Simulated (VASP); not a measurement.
# Si (P6_3/mmc) in VASP: a series of runs

Si is run at these levels: PBE; tasks: relaxation of cell and atoms.

Everything below comes from runs of VASP 6.6.1. Logs are shortened: lines on timing, memory, paths and dates and some standing lists are left out, and cuts for length are marked.

### 1 The cell of the first run

The structure is hexagonal, space group P6_3/mmc (No. 194). Conventional cell: a = 2.790 Å, b = 2.790 Å, c = 4.556 Å, α = 90.00°, β = 90.00°, γ = 120.00°. Within 3.7 Å of Si (site symmetry -6m2) lie 12 Si at 2.79 Å.

### 2 Relaxation of cell and atoms, PBE, target pressure 15 GPa, at which the enthalpy is minimised

Contents of INCAR:

```
ALGO = Normal
EDIFF = 1E-6
EDIFFG = -0.01
ENCUT = 600
GGA = PE
IBRION = 2
ISIF = 3
ISMEAR = -1
LASPH = True
LCHARG = False
LREAL = False
LWAVE = False
NELM = 100
NSW = 60
PREC = Accurate
PSTRESS = 150.0
SIGMA = 0.05
```

Contents of KPOINTS:

```
k-points
0
Gamma
  10 10 6
```

Contents of POSCAR:

```
Si
1.0
    2.7900000000      0.0000000000      0.0000000000
   -1.3950000000      2.4162108766      0.0000000000
    0.0000000000      0.0000000000      4.5560700000
Si
2
Direct
    0.3333333333      0.6666666667      0.2500000000
    0.6666666667      0.3333333333      0.7500000000
```

Potentials or basis: VASP PAW PBE potentials, release 64 (Si).

Started as:

```console
$ cat potpaw_PBE.64/Si/POTCAR > POTCAR
$ mpirun -np 1 vasp_std > vasp.out
```

OUTCAR:

```text
EDIFF = 1E-6
   EDIFFG = -0.01
   ENCUT = 600
   GGA = PE
   IBRION = 2
   ISIF = 3
   ISMEAR = -1
   LASPH = True
   LREAL = False
   NELM = 100
   NSW = 60
   PREC = Accurate
   PSTRESS = 150.0

 ion  position               nearest neighbor table
   1  0.333  0.667  0.250-   2 2.79   2 2.79   2 2.79   2 2.79   2 2.79   2 2.79
   2  0.667  0.333  0.750-   1 2.79   1 2.79   1 2.79   1 2.79   1 2.79   1 2.79

  LATTYP: Found a hexagonal cell.
 ALAT       =     2.7900000000
 C/A-ratio  =     1.6330000000

  Lattice vectors:

 A1 = (   2.7900000000,   0.0000000000,   0.0000000000)
 A2 = (  -1.3950000000,   2.4162108766,   0.0000000000)
 A3 = (   0.0000000000,   0.0000000000,   4.5560700000)

Analysis of symmetry for initial positions (statically):
=====================================================================
 Subroutine PRICEL returns:
 Original cell was already a primitive cell.

 Routine SETGRP: Setting up the symmetry group for a
 hexagonal supercell.

 Subroutine GETGRP returns: Found 24 space group operations
 (whereof 12 operations were pure point group operations)
 out of a pool of 24 trial point group operations.

The static configuration has the point symmetry D_3d.
 The point group associated with its full space group is D_6h.

Analysis of symmetry for dynamics (positions and initial velocities):
=====================================================================
 Subroutine PRICEL returns:
 Original cell was already a primitive cell.

 Routine SETGRP: Setting up the symmetry group for a
 hexagonal supercell.

 Subroutine GETGRP returns: Found 24 space group operations
 (whereof 12 operations were pure point group operations)
 out of a pool of 24 trial point group operations.

The dynamic configuration has the point symmetry D_3d.
 The point group associated with its full space group is D_6h.

 Subroutine INISYM returns: Found 24 space group operations
 (whereof 12 operations are pure point group operations),
 and found     1 'primitive' translations

----------------------------------------------------------------------------------------

                                     Primitive cell

  volume of cell :      30.7135

  direct lattice vectors                    reciprocal lattice vectors
     2.790000000  0.000000000  0.000000000     0.358422939  0.206935580  0.000000000
    -1.395000000  2.416210877  0.000000000     0.000000000  0.413871161  0.000000000
     0.000000000  0.000000000  4.556070000     0.000000000  0.000000000  0.219487409

  length of vectors
     2.790000000  2.790000000  4.556070000     0.413871161  0.413871161  0.219487409

  position of ions in fractional coordinates (direct lattice)
     0.333333333  0.666666667  0.250000000
     0.666666667  0.333333333  0.750000000

  ion indices of the primitive-cell ions
   primitive index   ion index
[... 63 lines left out ...]
   NGXF,Y,Z  is equivalent  to a cutoff of  28.60, 28.60, 26.27 a.u.
 SYSTEM =  unknown system
   PREC   = accura    normal or accurate (medium, high low for compatibility)
   ISTART =      0    job   : 0-new  1-cont  2-samecut
   ICHARG =      2    charge: 1-file 2-atom 10-const
   ISPIN  =      1    spin polarized calculation?
   LNONCOLLINEAR =      F non collinear calculations
   LSORBIT =      F    spin-orbit coupling
   LASPH  =      T    aspherical Exc in radial PAW
   ENCUT  =  600.0 eV  44.10 Ry    6.64 a.u.   5.57  5.57  9.10*2*pi/ulx,y,z
   NELM   =    100;   NELMIN=  2; NELMDL= -5     # of ELM steps
   EDIFF  = 0.1E-05   stopping-criterion for ELM
   LREAL  =      F    real-space projection
   EDIFFG = -.1E-01   stopping-criterion for IOM
   NSW    =     60    number of steps for IOM
   IBRION =      2    ionic relax: 0-MD 1-quasi-New 2-CG
   NFREE  =      1    steps in history (QN), initial steepest desc. (CG)
   ISIF   =      3    stress and relaxation
   ISYM   =      2    0-nonsym 1-usesym 2-fastsym
   POTIM  = 0.5000    time-step for ionic-motion
   TEBEG  =    0.0;   TEEND  =   0.0 temperature during run
   PSTRESS=  150.0 pullay stress
   NELECT =       8.0000    total number of electrons
   NUPDOWN=      -1.0000    fix difference up-down
   EMIN   =  10.00;   EMAX   =-10.00  energy-range for DOS
   EFERMI =   0.00;   METHOD = LEGACY
   ISMEAR =    -1;   SIGMA  =   0.05  broadening in eV -4-tet -1-fermi 0-gaus
   EFERMI_NEDOS =   21; number of points for ismear=-14 and -15
   IALGO  =     38    algorithm
   IMIX   =      4    mixing-type and parameters
     AMIX     =   0.40;   BMIX     =  1.00
     AMIX_MAG =   1.60;   BMIX_MAG =  1.00
  volume/ion in A,a.u.               =      15.36       103.63
  Fermi-wavevector in a.u.,A,eV,Ry     =   1.045510  1.975728 14.872419  1.093092
  Thomas-Fermi vector in A             =   2.180309
   LORBIT       =      0    0 simple, 1 ext, 2 COOP (PROOUT), +10 PAW based schemes
   GGA     = PE    functional components
   LHFCALC =     F    Hartree Fock is set to
   AEXX    =    0.0000 exact exchange contribution
   IVDW    =     0    specifies the selected vdW correction
   LEPSILON=     F    determine dielectric tensor
   LRPA    =     F    only Hartree local field effects (RPA)
 conjugate gradient relaxation of ions
 non-spin polarized calculation
  energy-cutoff  :      600.00
  volume of cell :       30.71
 maximum number of plane-waves:      1049
 NGX is ok and might be reduce to    24
   NGX = 11   NGY = 11   NGZ = 19

--------------------------------------- Ionic step        1  -------------------------------------------

 number of electron       8.0000000 magnetization

 Free energy of the ion-electron system (eV)
  ---------------------------------------------------
  ext. energy  EPLUGINS =         0.00000000
  ---------------------------------------------------
  free energy    TOTEN  =        -9.80760591 eV

  energy without entropy =       -9.79766301  energy(sigma->0) =       -9.80263446

 E-fermi :   9.2759     XC(G=0): -10.9568

 val. band max:        9.1920747365   @ k =   0.4000  -0.0000   0.1667
 cond. band min:       9.2969927727   @ k =   0.3000   0.3000   0.1667
 fundamental gap:      0.1049180361
 Fermi energy:         9.2758791510

 k-point     1 :       0.0000    0.0000    0.0000
  band No.  band energies     occupation
      1      -4.5154      2.00000
      2       1.9472      2.00000
      3       2.8286      2.00000
      4      17.0506      0.00000
      5      17.0506      0.00000
      6      18.6099      0.00000
      7      18.6099      0.00000
      8      19.9707      0.00000
[... 556 lines left out ...]
--------------------------------------- Ionic step        9  -------------------------------------------

 number of electron       8.0000000 magnetization

 Free energy of the ion-electron system (eV)
  ---------------------------------------------------
  ext. energy  EPLUGINS =         0.00000000
  ---------------------------------------------------
  free energy    TOTEN  =        -9.71604837 eV

  energy without entropy =       -9.71276903  energy(sigma->0) =       -9.71440870

 E-fermi :  12.0207     XC(G=0): -11.7629

 val. band max:       11.8827267163   @ k =   0.3000   0.0000   0.3333
 cond. band min:      12.0971475995   @ k =   0.4000   0.2000   0.0000
 fundamental gap:      0.2144208832
 Fermi energy:        12.0207179256

 k-point     1 :       0.0000    0.0000    0.0000
  band No.  band energies     occupation
      1      -3.6997      2.00000
      2       3.6567      2.00000
      3       4.0866      2.00000
      4      21.8428      0.00000
      5      21.8428      0.00000
      6      22.8858      0.00000
      7      22.8858      0.00000
      8      23.6268      0.00000
[... 286 lines left out ...]
  energy  without entropy=       -9.7127690335  energy(sigma->0) =       -9.71440870

  enthalpy is  TOTEN    =        -7.3568734232 eV   P V=        2.3591749511

 reached required accuracy - stopping structural energy minimisation
```

OSZICAR:

```text
N       E                     dE             d eps       ncg     rms          rms(c)
DAV:   1     0.813001654755E+01    0.81300E+01   -0.38771E+03   896   0.942E+02
DAV:   2    -0.959822204112E+01   -0.17728E+02   -0.16814E+02  1328   0.838E+01
DAV:   3    -0.984361338983E+01   -0.24539E+00   -0.23687E+00  1240   0.116E+01
DAV:   4    -0.984452492014E+01   -0.91153E-03   -0.91149E-03  1344   0.657E-01
[... 52 lines left out ...]
       N       E                     dE             d eps       ncg     rms          rms(c)
DAV:   1    -0.971606332874E+01    0.52930E-02   -0.10406E-03  1168   0.191E-01    0.348E-02
DAV:   2    -0.971605351138E+01    0.98174E-05   -0.56901E-06   984   0.212E-02    0.189E-02
DAV:   3    -0.971604831173E+01    0.51997E-05   -0.50884E-06   992   0.148E-02    0.475E-03
DAV:   4    -0.971604837435E+01   -0.62619E-07   -0.15091E-08   472   0.149E-03
   9 F= -.73568734E+01 E0= -.73552338E+01  d E =-.199899E-03
```

It took 56 s on 1 thread of AMD EPYC 7R43 (Zen 3), shared host; peak memory 0.12 GiB.

Results:

```
Free energy                                            : -9.7160 eV
Relaxed volume                                         : 12.60 Å³/atom
Relaxed cell                                           : a = 2.589 Å, b = 2.589 Å, c = 4.342 Å, α = 90.00°, β = 90.00°, γ = 120.00°
Space group after relaxing (to 0.05 Å)                 : P6_3/mmc (No. 194)
Energy change on relaxing (the enthalpy is what falls) : +45.8 meV/atom
Ionic steps                                            : 9
Pressure after relaxing                                : 15.0 GPa
Band gap on the k mesh                                 : zero (band 4 reaches 21.84 eV, above the bottom of band 5 at 8.95 eV)
```

The path:
```
step  energy change (eV)  largest force (eV/Å)  pressure (GPa)  volume (Å³)
   1              0.0000                0.0000           -5.30        30.71
   2              0.4394                0.0000           33.86        22.85
   3              0.0954                0.0000           14.91        25.20
   4              0.1050                0.0000           15.55        25.10
   5              0.1019                0.0000           15.68        25.09
   6              0.1014                0.0000           15.63        25.10
   7              0.1014                0.0000           15.63        25.10
   8              0.0863                0.0000           14.68        25.26
   9              0.0916                0.0000           15.00        25.20
```

Final structure:
```
CELL_PARAMETERS angstrom
2.58871 0.00000 0.00000
-1.29435 2.24188 0.00000
0.00000 0.00000 4.34194
ATOMIC_POSITIONS crystal
Si 0.33333 0.66667 0.25000
Si 0.66667 0.33333 0.75000
```

Caveat: the cell is relaxed towards a set pressure, so the enthalpy falls and the energy may rise; the volume moved by over 15 % at a fixed basis, so the end points are rough.

### 3 Relaxation of cell and atoms, PBE, target pressure 30 GPa, at which the enthalpy is minimised

Contents of INCAR:

```
PREC = Accurate
ENCUT = 600
EDIFF = 1E-6
ISMEAR = -1
SIGMA = 0.05
LREAL = F
LASPH = T
NELM = 60
ALGO = Normal
ISIF = 3
LWAVE = F
LCHARG = F
GGA = PE
IBRION = 2
NSW = 60
EDIFFG = -0.01
PSTRESS = 300.0
```

Contents of KPOINTS:

```
regular mesh
0
Gamma
  10 10 6
```

POSCAR is that of step 2.

Potentials or basis: VASP PAW PBE potentials, release 64 (Si).

Started as:

```console
$ cat potpaw_PBE.64/Si/POTCAR > POTCAR
$ mpirun -np 1 vasp_std > vasp.out
```

Wall time 53 s (1 thread of AMD EPYC 7R43 (Zen 3), shared host); peak memory 0.12 GiB.

It converged, with:

| Item | Value |
| --- | --- |
| Free energy | -9.4491 eV |
| Relaxed volume | 11.63 Å³/atom |
| Relaxed cell | a = 2.521 Å, b = 2.521 Å, c = 4.225 Å, α = 90.00°, β = 90.00°, γ = 120.00° |
| Space group after relaxing (to 0.05 Å) | P6_3/mmc (No. 194) |
| Energy change on relaxing (the enthalpy is what falls) | +179.3 meV/atom |
| Ionic steps | 9 |
| Pressure after relaxing | 30.0 GPa |
| Band gap on the k mesh | zero (band 4 reaches 23.76 eV, above the bottom of band 5 at 10.13 eV) |

Stress tensor (GPa, compression positive):
```
30.06  0.00  0.00
 0.00 30.06  0.00
 0.00  0.00 29.90
```

Step by step:
| step | energy change (eV) | largest force (eV/Å) | pressure (GPa) | volume (Å³) |
| --- | --- | --- | --- | --- |
| 1 | 0.0000 | 0.0000 | -5.30 | 30.71 |
| 2 | 2.5306 | 0.0000 | 118.21 | 17.99 |
| 3 | 0.3106 | 0.0000 | 27.24 | 23.55 |
| 4 | 0.3544 | 0.0000 | 29.45 | 23.30 |
| 5 | 0.3796 | 0.0000 | 30.70 | 23.17 |
| 6 | 0.3762 | 0.0000 | 30.90 | 23.16 |
| 7 | 0.3758 | 0.0000 | 30.87 | 23.16 |
| 8 | 0.3408 | 0.0000 | 29.14 | 23.35 |
| 9 | 0.3586 | 0.0000 | 30.01 | 23.25 |

Final structure:
```xyz
2
Lattice="2.5208 0.0000 0.0000 -1.2604 2.1831 0.0000 0.0000 0.0000 4.2251" Properties=species:S:1:pos:R:3 pbc="T T T"
Si    0.0000    1.4554    1.0563
Si    1.2604    0.7277    3.1688
```

Levels at points of the mesh, in eV from the Fermi level:
| k point | band 1 | band 2 | band 3 | band 4 | band 5 | band 6 | band 7 | band 8 |
| --- | --- | --- | --- | --- | --- | --- | --- | --- |
| (0.00, 0.00, 0.00) | -16.57 | -8.66 | -8.53 | 10.51 | 10.51 | 11.28 | 11.28 | 11.89 |
| (0.50, 0.00, 0.00) | -9.26 | -8.96 | -2.02 | -1.75 | -0.88 | -0.64 | 4.38 | 6.64 |
| (0.00, 0.00, 0.50) | -14.54 | -14.54 | 0.92 | 0.92 | 12.11 | 12.11 | 12.11 | 12.11 |
| (0.50, 0.00, 0.50) | -7.58 | -7.58 | -6.66 | -6.66 | 6.11 | 6.11 | 6.81 | 6.81 |

Caveat: the cell is relaxed towards a set pressure, so the enthalpy falls and the energy may rise; the volume moved by over 15 % at a fixed basis, so the end points are rough.

### 4 Relaxation of cell and atoms, PBE, target pressure 45 GPa, at which the enthalpy is minimised

Contents of INCAR:

```
SYSTEM = Si
PREC     = Accurate       ! precision mode
ENCUT    = 600            ! plane-wave cutoff, eV
EDIFF    = 1E-6           ! SCF threshold, eV
ISMEAR   = -1             ! smearing method
SIGMA    = 0.05           ! smearing width, eV
LREAL    = .FALSE.        ! projectors in reciprocal space
LASPH    = .TRUE.         ! aspherical terms in the spheres
NELM     = 60             ! most SCF steps
ALGO     = Normal         ! electronic algorithm
ISIF     = 3              ! what is computed and relaxed
LWAVE    = .FALSE.        ! write WAVECAR
LCHARG   = .FALSE.        ! write CHGCAR
GGA      = PE             ! functional
IBRION   = 2              ! ionic algorithm
NSW      = 60             ! ionic steps
EDIFFG   = -0.01          ! ionic threshold
PSTRESS  = 450.0
```

Contents of KPOINTS:

```
Automatic mesh
0
G
  10 10 6
  0 0 0
```

POSCAR is that of step 3.

Started as:

```console
$ cat potpaw_PBE.64/Si/POTCAR > POTCAR
$ mpirun -np 1 vasp_std > vasp.out
```

Run time: 60 s. Hardware: 1 thread of AMD EPYC 7R43 (Zen 3), shared host; peak memory 0.12 GiB.

Results (log left out):

| Item | Value |
| --- | --- |
| Free energy | -9.1241 eV |
| Relaxed volume | 10.93 Å³/atom |
| Relaxed cell | a = 2.471 Å, b = 2.471 Å, c = 4.132 Å, α = 90.00°, β = 90.00°, γ = 120.00° |
| Space group after relaxing (to 0.05 Å) | P6_3/mmc (No. 194) |
| Energy change on relaxing (the enthalpy is what falls) | +341.8 meV/atom |
| Ionic steps | 10 |
| Pressure after relaxing | 45.0 GPa |
| Band gap on the k mesh | zero (band 4 reaches 25.26 eV, above the bottom of band 5 at 11.11 eV) |

Step by step:
```
step  energy change (eV)  largest force (eV/Å)  pressure (GPa)  volume (Å³)
   1              0.0000                0.0000           -5.30        30.71
   2              7.7150                0.0000          321.98        13.88
   3              0.4747                0.0000           35.17        22.71
   4              0.6093                0.0000           41.28        22.14
   5              0.6981                0.0000           45.24        21.81
   6              0.6544                0.0000           43.35        21.97
   7              0.6539                0.0000           43.74        21.96
   8              0.6530                0.0000           43.67        21.96
   9              0.7229                0.0000           46.69        21.71
  10              0.6835                0.0000           45.01        21.85
```

Final structure:
```
CELL_PARAMETERS angstrom
2.47121 0.00000 0.00000
-1.23561 2.14013 0.00000
0.00000 0.00000 4.13157
ATOMIC_POSITIONS crystal
Si 0.33333 0.66667 0.25000
Si 0.66667 0.33333 0.75000
```

Levels at points of the mesh, in eV from the Fermi level:
```tsv
k point	band 2	band 3	band 4	band 5	band 6	band 7
(0.00, 0.00, 0.00)	-8.95	-8.82	11.05	11.05	11.59	11.59
(0.50, 0.00, 0.00)	-9.38	-2.15	-1.68	-0.85	-0.73	4.63
(0.00, 0.00, 0.50)	-15.09	1.02	1.02	12.56	12.56	12.56
(0.50, 0.00, 0.50)	-7.93	-6.84	-6.84	6.42	6.42	6.87
```

Caveat: the cell is relaxed towards a set pressure, so the enthalpy falls and the energy may rise; the volume moved by over 15 % at a fixed basis, so the end points are rough.

### 5 Overview

| cell | gap on the mesh (eV) | pressure (GPa) |
| --- | --- | --- |
| relaxed to 15 GPa | none | 15.0 |
| relaxed to 30 GPa | none | 30.0 |
| relaxed to 45 GPa | none | 45.0 |

Alike in all rows: task relaxation of cell and atoms; level PBE; potentials or basis VASP PAW PBE potentials, release 64 (Si); no spin polarisation; k mesh 10 × 10 × 6; cutoff (eV) 600; smearing fermi-dirac 0.05 eV.

Caveats: the cell is relaxed towards a set pressure, so the enthalpy falls and the energy may rise; the volume moved by over 15 % at a fixed basis, so the end points are rough.

Absolute energies hang on the potentials; compare differences alone.
